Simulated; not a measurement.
Level of theory: DFT PBE, scalar-relativistic, plane waves, PAW. Cutoff 420 eV, Γ-centred meshes of about 0.25 Å⁻¹ or finer for metals and 0.3 Å⁻¹ for insulators (2π included), Gaussian smearing. No spin polarisation.

Temperature and zero-point effects are left out.

Compare these two cells of Lu5F3, each relaxed at this level.

1.

```yaml
crystal:
  lattice:
    - [-3.15905, 3.15905, 8.94758]
    - [3.15905, -3.15905, 8.94758]
    - [3.15905, 3.15905, -8.94758]
  atoms:
    - { symbol: Lu, position: [0.00000, 0.00000, 0.00000] }
    - { symbol: Lu, position: [0.50000, 0.50000, 0.00000] }
    - { symbol: Lu, position: [0.50471, 0.00471, 0.84591] }
    - { symbol: Lu, position: [0.99529, 0.84120, 0.50000] }
    - { symbol: Lu, position: [0.84120, 0.34120, 0.84591] }
    - { symbol: Lu, position: [0.65880, 0.50471, 0.50000] }
    - { symbol: Lu, position: [0.00471, 0.15880, 0.50000] }
    - { symbol: Lu, position: [0.34120, 0.49529, 0.50000] }
    - { symbol: Lu, position: [0.49529, 0.99529, 0.15409] }
    - { symbol: Lu, position: [0.15880, 0.65880, 0.15409] }
    - { symbol: F, position: [0.78864, 0.71136, 0.50000] }
    - { symbol: F, position: [0.21136, 0.28864, 0.50000] }
    - { symbol: F, position: [0.28864, 0.78864, 0.07728] }
    - { symbol: F, position: [0.71136, 0.21136, 0.92272] }
    - { symbol: F, position: [0.75000, 0.75000, 0.00000] }
    - { symbol: F, position: [0.25000, 0.25000, 0.00000] }
```

2.

```yaml
crystal:
  lattice:
    - [1.71840, 0.99212, 18.71159]
    - [-1.71840, 0.99212, 18.71159]
    - [0.00000, -1.98423, 18.71159]
  atoms:
    - { symbol: Lu, position: [0.38299, 0.38299, 0.38299] }
    - { symbol: Lu, position: [0.61701, 0.61701, 0.61701] }
    - { symbol: Lu, position: [0.19576, 0.19576, 0.19576] }
    - { symbol: Lu, position: [0.80424, 0.80424, 0.80424] }
    - { symbol: Lu, position: [0.00000, 0.00000, 0.00000] }
    - { symbol: F, position: [0.07265, 0.07265, 0.07265] }
    - { symbol: F, position: [0.92735, 0.92735, 0.92735] }
    - { symbol: F, position: [0.50000, 0.50000, 0.50000] }
```

Problem. Which form is favoured at zero pressure, and by what margin per atom?

Solution. They are level within the accuracy (4 meV/atom apart, with cell 2 the lower in these runs). Cell 1 has space group I4/mcm (No. 140), 22.3 Å³/atom and no gap on its mesh; cell 2 has space group R-3m (No. 166), 23.9 Å³/atom and no gap. Counting F atoms around Lu (those within 1.25 times the shortest such distance or 1.15 times the sum of covalent radii, 1.27 where that leaves under three; a plus sign parts nearer from farther groups; the shortest distance is added where it exceeds 1.18 times the sum of covalent radii; a slash parts the counts of unlike sites), cell 1 has Lu 2+1/4 and cell 2 has Lu 2 from 4.1 Å/3. Both come from trial cells of a structure search.

The k mesh leaves some 4 meV/atom of noise in the energy of each metallic cell. Cells relaxed within their symmetry can be saddle points.

Run times: of two of the runs behind this (PBE cell relaxation; inputs of 8 to 16 atoms), the shorter took 5.1 min of wall time and the longer 5.8 min, on 4 threads of AMD EPYC 7R43 (Zen 3). Launch command: `dft run input.yaml --threads 4 --pin off --max-ram 10240MiB --backend cpu --events-out ev --progress --plain --runs-dir out`. The hosts were shared, so the times are rough. The program was a development build.
